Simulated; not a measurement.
Computed with DFT PBE, scalar-relativistic, plane waves, PAW. All cells share a 420 eV cutoff and Γ-centred k meshes spaced at most about 0.3 Å⁻¹ (about 0.25 or finer for metals, 2π included). No spin polarisation in the final relaxations.

Temperature and zero-point effects are left out.

Compare these two cells of GeAs5, each relaxed at this level.

A.

Space group P6/mmm (No. 191). a = 9.117 Å, b = 9.117 Å, c = 2.542 Å, α = 90.00°, β = 90.00°, γ = 120.00°
```json
{"atom": "Ge", "site": "1a", "symmetry": "6/mmm", "x": "0.0000", "y": "0.0000", "z": "0.0000"}
{"atom": "As", "site": "3f", "symmetry": "mmm", "x": "0.5000", "y": "0.0000", "z": "0.0000"}
{"atom": "As", "site": "2c", "symmetry": "-6m2", "x": "0.3333", "y": "0.6667", "z": "0.0000"}
```

B.

Space group F-43m (No. 216). a = 7.888 Å, b = 7.888 Å, c = 7.888 Å, α = 90.00°, β = 90.00°, γ = 90.00°
| atom | site | symmetry | x | y | z |
| --- | --- | --- | --- | --- | --- |
| Ge | 4a | -43m | 0.0000 | 0.0000 | 0.0000 |
| As | 4d | -43m | 0.2500 | 0.2500 | 0.7500 |
| As | 16e | .3m | 0.1232 | 0.3768 | 0.1232 |

Question: Which form is favoured at zero pressure, and by what margin per atom?

Answer: They are level within the accuracy (6 meV/atom apart, with A the lower in these runs). A has space group P6/mmm (No. 191), 30.5 Å³/atom and no gap on its mesh; B has space group F-43m (No. 216), 20.5 Å³/atom and no gap. Counting As atoms around Ge (those within 1.25 times the shortest such distance or 1.15 times the sum of covalent radii, 1.27 where that leaves under three; a plus sign parts nearer from farther groups; the shortest distance is added where it exceeds 1.18 times the sum of covalent radii), A has Ge 6+18 from 4.6 Å and B has Ge 16 from 3.3 Å. A holds Ge–Ge chains (shortest 2.54 Å) and As–As bonds in all directions (shortest 2.54 Å); in B the shortest Ge–Ge distance is 5.58 Å and the shortest As–As distance is 2.75 Å, near bonding range too. Even the lower one lies +0.57 eV/atom against the reference forms of the elements (uncorrected), so neither is stable at this level. In A, Ge has 2 Ge at 2.54 Å; As on a site of symmetry mmm is surrounded by 4 As at 2.54–2.63 Å; As on a site of symmetry -6m2 is surrounded by 5 As at 2.54–2.63 Å. In B, around Ge lie 16 As at 3.27–3.42 Å; around As on a site of symmetry -43m lie 12 As at 3.27 Å and 4 Ge at 3.42 Å; around As on a site of symmetry 3m lie 6 As at 2.75–2.83 Å, 3 As at 3.27 Å and 3 Ge at 3.27 Å. Both come from invented guesses. A third cell relaxed alike, in P6/mmm, lies 170 meV/atom below the lower of the two.

The k mesh leaves some 4 meV/atom of noise in the energy of each metallic cell. In P6/mmm, F-43m an odd number of electrons in the primitive cell allows no gap without spin; a larger cell or a magnetic state could open one. A magnetic state wasn't ruled out in cells without spin, among them P6/mmm, F-43m. Cells relaxed within their symmetry can be saddle points.

Run times: 3 of the runs behind this (PBE cell relaxation; inputs of 6 atoms) needed 78 s to 2.2 min of wall time each, on one thread of Intel Xeon 6975P-C (Granite Rapids). Launch command: `dft run input.yaml --threads 1 --pin off --max-ram 2560MiB --backend cpu --events-out ev --progress --plain --runs-dir out`. The hosts were shared with other jobs. The program was a development build.
